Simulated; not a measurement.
The calculation used an electronic-structure code, DFT PBE, scalar-relativistic, plane waves, PAW. Settings: cutoff 420 eV, Γ-centred meshes spaced at most about 0.3 Å⁻¹, and about 0.25 Å⁻¹ or finer for metals (2π included), Gaussian smearing. Spin is collinear.

Each guess is relaxed in cell and atoms at zero pressure, on a coarse mesh first where it starts far from rest and then on a converged one. The steps can't lower the symmetry of the start, but it can rise. Energies are static (0 K, no zero-point motion).

Two unrelaxed guesses for ZrVTe₃:

A. (collinear spin from parallel moments)

```xyz
5
Lattice="4.9608 0.0000 0.0000 0.0000 4.9608 0.0000 0.0000 0.0000 4.9608" Properties=species:S:1:pos:R:3 pbc="T T T"
Zr    0.0000    0.0000    0.0000
V     2.4804    2.4804    2.4804
Te    0.0000    2.4804    2.4804
Te    2.4804    0.0000    2.4804
Te    2.4804    2.4804    0.0000
```

B. (collinear spin from parallel moments)

```xyz
5
Lattice="4.8644 0.0000 0.0000 0.0000 4.8644 0.0000 0.0000 0.0000 4.8615" Properties=species:S:1:pos:R:3 pbc="T T T"
Zr    0.0000    0.0000    4.8419
V     2.4322    2.4322    2.4246
Te    2.4322    0.0000    2.4195
Te    0.0000    2.4322    2.4195
Te    2.4322    2.4322    4.8538
```

Question: Do they relax into the same structure? If not, which is lower?

Answer: No. B ends lower, by 0.39 eV/atom. A: Pm-3m at 24.4 Å³/atom → Pm-3m (cubic perovskite type) at 28.3 Å³/atom; B: P4mm at 23.0 Å³/atom → P4mm at 31.8 Å³/atom. Counting Te atoms around V and Zr (those within 1.25 times the shortest such distance or 1.15 times the sum of covalent radii, 1.27 where that leaves under three; a plus sign parts nearer from farther groups), the end of A has Zr 12, V 6 and the end of B has Zr 4+4, V 5. End of A. Conventional cell: a = 5.213 Å. Zr is surrounded by 12 Te at 3.69 Å; V has 6 Te at 2.61 Å; around Te lie 2 V at 2.61 Å, 4 Zr at 3.69 Å and 8 Te at 3.69 Å. End of B. Conventional cell: a = 4.788 Å, c = 6.933 Å. Zr is surrounded by 4 Te at 2.95 Å and 4 Te at 3.63 Å; V has 5 Te at 2.65–2.70 Å; Te on a site of symmetry 2mm is surrounded by 2 V at 2.70 Å and 2 Zr at 2.95 Å; 1 more site not described.

Ends held by symmetry can be saddle points. Neither end is the lowest form computed: that has space group P2_1/m (No. 11) and lies 0.49 eV/atom below the better end. These runs have no spin–orbit coupling, which can matter for Te. Another magnetic order may lie lower. Some candidate types were left out of the draw beforehand, so a known form may be missing.
